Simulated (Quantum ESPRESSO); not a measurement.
# AgAu (Fd-3m) in Quantum ESPRESSO: notebook

One crystal, AgAu, is run at these levels: WC, PBEsol+rVV10; tasks: projected density of states, real-space fields.

Everything below comes from runs of Quantum ESPRESSO 7.5. Logs are shortened: lines on timing, memory, paths and dates and some standing lists are left out, and cuts for length are marked.

## 1. Starting point

Symmetry: Fd-3m, No. 227, cubic system. The conventional cell has a = 5.667 Å, b = 5.667 Å, c = 5.667 Å, α = 90.00°, β = 90.00°, γ = 90.00°. Around Ag (site symmetry -43m) lie 4 Ag at 2.45 Å and 4 Au at 2.45 Å. Au (site symmetry -43m) has 4 Ag at 2.45 Å and 4 Au at 2.45 Å as nearest neighbours.

The cell was built by a generator and needn't be a form met in nature.

## 2. Projected density of states, WC

Input file pw.in:

```
&CONTROL
  calculation = 'scf'
  prefix = 'pwscf'
  outdir = './tmp'
  pseudo_dir = './pseudo'
  tprnfor = .true.
  tstress = .true.
  disk_io = 'low'
/
&SYSTEM
  ibrav = 0
  nat = 4
  ntyp = 2
  ecutwfc = 45
  ecutrho = 360
  nbnd = 40
  input_dft = 'wc'
  occupations = 'smearing'
  smearing = 'mp'
  degauss = 0.00999582
/
&ELECTRONS
  conv_thr = 8d-10
  electron_maxstep = 120
  mixing_beta = 0.5
/
ATOMIC_SPECIES
Ag   107.8682 ag_pbe_v1.4.uspp.F.UPF
Au   196.9666 au_pbe_v1.uspp.F.UPF
CELL_PARAMETERS angstrom
   0.0000000000    2.8337071700    2.8337071700
   2.8337071700    0.0000000000    2.8337071700
   2.8337071700    2.8337071700    0.0000000000
ATOMIC_POSITIONS crystal
Ag     0.5000000000    0.5000000000    0.5000000000
Ag     0.7500000000    0.7500000000    0.7500000000
Au     0.0000000000    0.0000000000    0.0000000000
Au     0.2500000000    0.2500000000    0.2500000000
K_POINTS automatic
8 8 8 0 0 0
```

Input file pp_density.in:

```
&INPUTPP
  prefix = 'pwscf'
  outdir = './tmp'
  filplot = 'density.dat'
  plot_num = 0
/
&PLOT
  nfile = 1
  filepp(1) = 'density.dat'
  iflag = 3
  output_format = 6
  fileout = 'density.cube'
/
```

Input file pp_potential.in:

```
&INPUTPP
  prefix = 'pwscf'
  outdir = './tmp'
  filplot = 'potential.dat'
  plot_num = 11
/
&PLOT
  nfile = 1
  filepp(1) = 'potential.dat'
  iflag = 3
  output_format = 6
  fileout = 'potential.cube'
/
```

Input file nscf.in:

```
&CONTROL
  calculation = 'nscf'
  prefix = 'pwscf'
  outdir = './tmp'
  pseudo_dir = './pseudo'
  disk_io = 'low'
/
&SYSTEM
  ibrav = 0
  nat = 4
  ntyp = 2
  ecutwfc = 45
  ecutrho = 360
  nbnd = 40
  input_dft = 'wc'
  occupations = 'tetrahedra_opt'
/
&ELECTRONS
  conv_thr = 1d-08
  electron_maxstep = 120
  mixing_beta = 0.5
/
ATOMIC_SPECIES
Ag   107.8682 ag_pbe_v1.4.uspp.F.UPF
Au   196.9666 au_pbe_v1.uspp.F.UPF
CELL_PARAMETERS angstrom
   0.0000000000    2.8337071700    2.8337071700
   2.8337071700    0.0000000000    2.8337071700
   2.8337071700    2.8337071700    0.0000000000
ATOMIC_POSITIONS crystal
Ag     0.5000000000    0.5000000000    0.5000000000
Ag     0.7500000000    0.7500000000    0.7500000000
Au     0.0000000000    0.0000000000    0.0000000000
Au     0.2500000000    0.2500000000    0.2500000000
K_POINTS automatic
12 12 12 0 0 0
```

Input file projwfc.in:

```
&PROJWFC
  prefix = 'pwscf'
  outdir = './tmp'
  filpdos = 'p'
  Emin = 13
  Emax = 38
  DeltaE = 0.05
/
```

Potentials or basis: GBRV 1.5 PBE.

The run is started by

```
$ OMP_NUM_THREADS=1 pw.x -in pw.in > pw.out
$ OMP_NUM_THREADS=1 pp.x -in pp_density.in > pp_density.out
$ OMP_NUM_THREADS=1 pp.x -in pp_potential.in > pp_potential.out
$ OMP_NUM_THREADS=1 pw.x -in nscf.in > nscf.out
$ OMP_NUM_THREADS=1 projwfc.x -in projwfc.in > projwfc.out
```

pw.out:

```text
This program is part of the open-source Quantum ESPRESSO suite
     for quantum simulation of materials; please cite
         "P. Giannozzi et al., J. Phys.:Condens. Matter 21 395502 (2009);
         "P. Giannozzi et al., J. Phys.:Condens. Matter 29 465901 (2017);
         "P. Giannozzi et al., J. Chem. Phys. 152 154105 (2020);
     in publications or presentations arising from this work. More details at

     IMPORTANT: XC functional enforced from input :
     Exchange-correlation= WC
                           (   1   4  11   4   0   0   0)
     Any further DFT definition will be discarded
     Please, verify this is what you really want

     Message from routine setup:
     using ibrav=0 with symmetry is DISCOURAGED, use correct ibrav instead

     G-vector sticks info
     --------------------
     sticks:   dense  smooth     PW     G-vecs:    dense   smooth      PW
     Sum        1417     703    211                35557    12387    2109

     Using Slab Decomposition

     bravais-lattice index     =            0
     lattice parameter (alat)  =       7.5730  a.u.
     unit-cell volume          =     307.1083 (a.u.)^3
     number of atoms/cell      =            4
     number of atomic types    =            2
     number of electrons       =        60.00
     number of Kohn-Sham states=           40
     kinetic-energy cutoff     =      45.0000  Ry
     charge density cutoff     =     360.0000  Ry
     scf convergence threshold =      8.0E-10
     mixing beta               =       0.5000
     number of iterations used =            8  plain     mixing
     Exchange-correlation= WC
                           (   1   4  11   4   0   0   0)

     celldm(1)=   7.573015  celldm(2)=   0.000000  celldm(3)=   0.000000
     celldm(4)=   0.000000  celldm(5)=   0.000000  celldm(6)=   0.000000

     crystal axes: (cart. coord. in units of alat)
               a(1) = (   0.000000   0.707107   0.707107 )
               a(2) = (   0.707107   0.000000   0.707107 )
               a(3) = (   0.707107   0.707107   0.000000 )

     reciprocal axes: (cart. coord. in units 2 pi/alat)
               b(1) = ( -0.707107  0.707107  0.707107 )
               b(2) = (  0.707107 -0.707107  0.707107 )
               b(3) = (  0.707107  0.707107 -0.707107 )

     PseudoPot. # 1 for Ag read from file:
     ag_pbe_v1.4.uspp.F.UPF
     Pseudo is Ultrasoft + core correction, Zval = 19.0
     Generated by new atomic code, or converted to UPF format
     Using radial grid of  887 points,  6 beta functions with:
                l(1) =   0
                l(2) =   0
                l(3) =   1
                l(4) =   1
                l(5) =   2
                l(6) =   2
[... 37 lines left out ...]
        k(    3) = (   0.1767767   0.1767767  -0.1767767), wk =   0.0312500
        k(    4) = (   0.2651650   0.2651650  -0.2651650), wk =   0.0312500
        k(    5) = (  -0.3535534  -0.3535534   0.3535534), wk =   0.0156250
        k(    6) = (   0.1767767   0.0000000   0.0000000), wk =   0.0234375
[... 21 lines left out ...]
        k(   28) = (  -0.7071068   0.1767767  -0.0000000), wk =   0.0468750
        k(   29) = (  -0.7071068   0.3535534   0.0000000), wk =   0.0234375

     Dense  grid:    35557 G-vectors     FFT dimensions: (  48,  48,  48)

     Smooth grid:    12387 G-vectors     FFT dimensions: (  36,  36,  36)

     Check: negative core charge=   -0.000001

     Initial potential from superposition of free atoms

     starting charge      58.9997, renormalised to      60.0000
     Starting wfcs are   44 randomized atomic wfcs

     Self-consistent Calculation

     iteration #  1     ecut=    45.00 Ry     beta= 0.50
     Davidson diagonalization with overlap
     ethr =  1.00E-02,  avg # of iterations =  4.7

     total energy              =    -819.69425286 Ry
     estimated scf accuracy    <       1.23530179 Ry
[... 57 lines left out ...]
     iteration # 10     ecut=    45.00 Ry     beta= 0.50
     Davidson diagonalization with overlap
     ethr =  1.65E-12,  avg # of iterations =  2.4

     End of self-consistent calculation

          k = 0.0000 0.0000 0.0000 (  1471 PWs)   bands (ev):

   -65.7800 -65.6683 -29.4280 -29.4280 -29.4280 -29.1521 -29.1521 -29.1521
    14.5391  16.8614  16.8614  19.4901  19.4901  19.4901  19.5104  19.5104
    19.5104  20.3648  20.3648  20.3648  23.1234  23.1234  23.9096  23.9096
    24.3074  24.3074  25.4037  25.4037  25.4037  34.0665  34.2875  35.3173
    35.3173  35.3173  36.8580  36.8580  36.8580  36.9484  36.9484  36.9484
[... 147 lines left out ...]
   -65.7324 -65.7160 -29.4878 -29.4741 -29.3239 -29.2589 -29.1054 -29.0939
    16.9822  17.3040  18.4225  18.4588  18.7319  19.2359  19.3962  19.4063
    20.6124  20.6125  21.4693  21.9506  22.0025  22.5242  22.8199  23.5780
    23.7686  23.9306  24.0572  25.0371  26.0575  26.1767  26.2997  28.6956
    34.9190  38.1365  40.8544  40.8869  41.9494  42.3827  42.8096  43.0156

          k =-0.7071 0.0000 0.0000 (  1588 PWs)   bands (ev):

   -65.7242 -65.7242 -29.4818 -29.4818 -29.2929 -29.2929 -29.0975 -29.0975
    16.7722  16.7722  18.5078  18.5078  18.6944  18.6944  19.6807  19.6807
    21.3090  21.3090  21.3174  21.3174  22.5343  22.5343  23.2763  23.2763
    23.8512  23.8512  25.6434  25.6434  25.9432  25.9432  26.1539  26.1539
    35.0162  35.0162  41.0050  41.0050  43.8497  43.8497  45.7292  45.7293
[... 43 lines left out ...]
   -65.7393 -65.7091 -29.4859 -29.4705 -29.3423 -29.2394 -29.1099 -29.0963
    17.1891  17.7345  17.9420  18.0033  19.1097  19.2507  19.3379  20.0661
    20.1188  20.8619  20.8907  21.3400  22.2028  22.5998  22.6990  22.8601
    23.7167  24.0543  24.4440  24.5246  25.6360  27.1365  27.3059  29.2403
    36.2823  38.2387  38.4053  40.9927  41.7776  41.8235  43.2853  43.4569

          k =-0.7071 0.1768-0.0000 (  1580 PWs)   bands (ev):

   -65.7242 -65.7242 -29.4825 -29.4825 -29.2919 -29.2919 -29.0977 -29.0977
    16.9840  16.9840  18.4091  18.4091  18.7660  18.7660  19.8050  19.8050
    20.4682  20.4682  21.8686  21.8686  22.5908  22.5908  23.1268  23.1268
    23.6028  23.6028  25.6589  25.6589  25.8718  25.8718  26.3216  26.3216
    35.9936  35.9936  41.4706  41.4706  41.7784  41.7784  44.8018  44.8018

          k =-0.7071 0.3536 0.0000 (  1564 PWs)   bands (ev):

   -65.7242 -65.7242 -29.4833 -29.4833 -29.2909 -29.2909 -29.0979 -29.0979
    17.4279  17.4279  17.8104  17.8104  19.3555  19.3555  19.5300  19.5300
    20.8785  20.8785  20.9832  20.9832  22.5148  22.5148  22.8211  22.8211
    24.4794  24.4794  25.2030  25.2030  25.8171  25.8171  26.4379  26.4379
    38.1084  38.1084  38.9147  38.9147  43.1458  43.1458  43.1904  43.1904

     the Fermi energy is    28.1052 ev

!    total energy              =    -820.09427993 Ry
     estimated scf accuracy    <          2.4E-10 Ry
     smearing contrib. (-TS)   =       0.00015698 Ry
     internal energy E=F+TS    =    -820.09443690 Ry

     The total energy is F=E-TS. E is the sum of the following terms:
     one-electron contribution =    -144.30647324 Ry
     hartree contribution      =     140.45168233 Ry
     xc contribution           =    -183.70963306 Ry
     ewald contribution        =    -632.53001293 Ry

     convergence has been achieved in  10 iterations

     Forces acting on atoms (cartesian axes, Ry/au):

     atom    1 type  1   force =    -0.00000000    0.00000000   -0.00000000
     atom    2 type  1   force =     0.00000000   -0.00000000    0.00000000
     atom    3 type  2   force =    -0.00000000   -0.00000000    0.00000000
     atom    4 type  2   force =     0.00000000    0.00000000   -0.00000000

     Total force =     0.000000     Total SCF correction =     0.000000

     Computing stress (Cartesian axis) and pressure

          total   stress  (Ry/bohr**3)                   (kbar)     P=     1767.82
   0.01201742   0.00000000   0.00000000         1767.82        0.00        0.00
   0.00000000   0.01201742   0.00000000            0.00     1767.82        0.00
   0.00000000   0.00000000   0.01201742            0.00        0.00     1767.82

=------------------------------------------------------------------------------=
   JOB DONE.
=------------------------------------------------------------------------------=
```

pp_density.out:

```text
This program is part of the open-source Quantum ESPRESSO suite
     for quantum simulation of materials; please cite
         "P. Giannozzi et al., J. Phys.:Condens. Matter 21 395502 (2009);
         "P. Giannozzi et al., J. Phys.:Condens. Matter 29 465901 (2017);
         "P. Giannozzi et al., J. Chem. Phys. 152 154105 (2020);
     in publications or presentations arising from this work. More details at

     IMPORTANT: XC functional enforced from input :
     Exchange-correlation= WC
                           (   1   4  11   4   0   0   0)
     Any further DFT definition will be discarded
     Please, verify this is what you really want

     G-vector sticks info
     --------------------
     sticks:   dense  smooth     PW     G-vecs:    dense   smooth      PW
     Sum        1417     703    211                35557    12387    2109

     Using Slab Decomposition

     Check: negative core charge=   -0.000001

     Calling punch_plot, plot_num =   0
     Writing data to file  density.dat
     Reading data from file  density.dat

     Writing data to be plotted to file density.cube
     Plot Type: 3D                     Output format: Gaussian cube

=------------------------------------------------------------------------------=
   JOB DONE.
=------------------------------------------------------------------------------=
```

It took 55 s on 1 thread of AMD EPYC 9R45 (Zen 5), shared host; peak memory 0.29 GiB.

Results:

```yaml
Free_energy: -11157.9511 eV
Pressure: 176.8 GPa
Band_gap_on_the_k_mesh: none (metal or under the smearing width)
Loewdin_charges: Ag -0.14; Au +0.17 e
```

States per cell in windows of 1 eV (zero at the Fermi level; states under -8 eV left out):
```csv
from (eV),total,Ag#1 d wfc3,Ag#2 d wfc3,Au#3 d wfc1,Au#4 d wfc1,Ag#1 p wfc5,Ag#2 p wfc5
-8.0,4.77,1.15,1.15,0.88,0.88,0.17,0.17
-7.0,2.67,0.68,0.68,0.45,0.45,0.10,0.10
-6.0,5.88,1.79,1.79,1.01,1.01,0.06,0.06
-5.0,6.75,1.67,1.67,1.63,1.63,0.03,0.03
-4.0,4.18,0.64,0.64,1.29,1.29,0.07,0.07
-3.0,2.30,0.36,0.36,0.64,0.64,0.08,0.08
-2.0,0.80,0.09,0.09,0.14,0.14,0.09,0.09
-1.0,0.78,0.07,0.07,0.10,0.10,0.11,0.11
0.0,0.78,0.06,0.06,0.08,0.08,0.13,0.13
1.0,0.75,0.05,0.05,0.06,0.06,0.13,0.13
2.0,0.70,0.04,0.04,0.05,0.05,0.13,0.13
3.0,0.62,0.03,0.03,0.03,0.03,0.12,0.12
4.0,0.52,0.02,0.02,0.02,0.02,0.10,0.10
5.0,0.41,0.01,0.01,0.01,0.01,0.07,0.07
6.0,1.17,0.02,0.02,0.03,0.03,0.10,0.10
7.0,1.58,0.02,0.02,0.03,0.03,0.17,0.17
```

Caveat: the potentials were made for another functional, which shifts forces and pressure; the pressure on the cell as given is tens of GPa. Spin-orbit coupling is left out, which matters for the levels of Au.

[end of part 1 of 2]
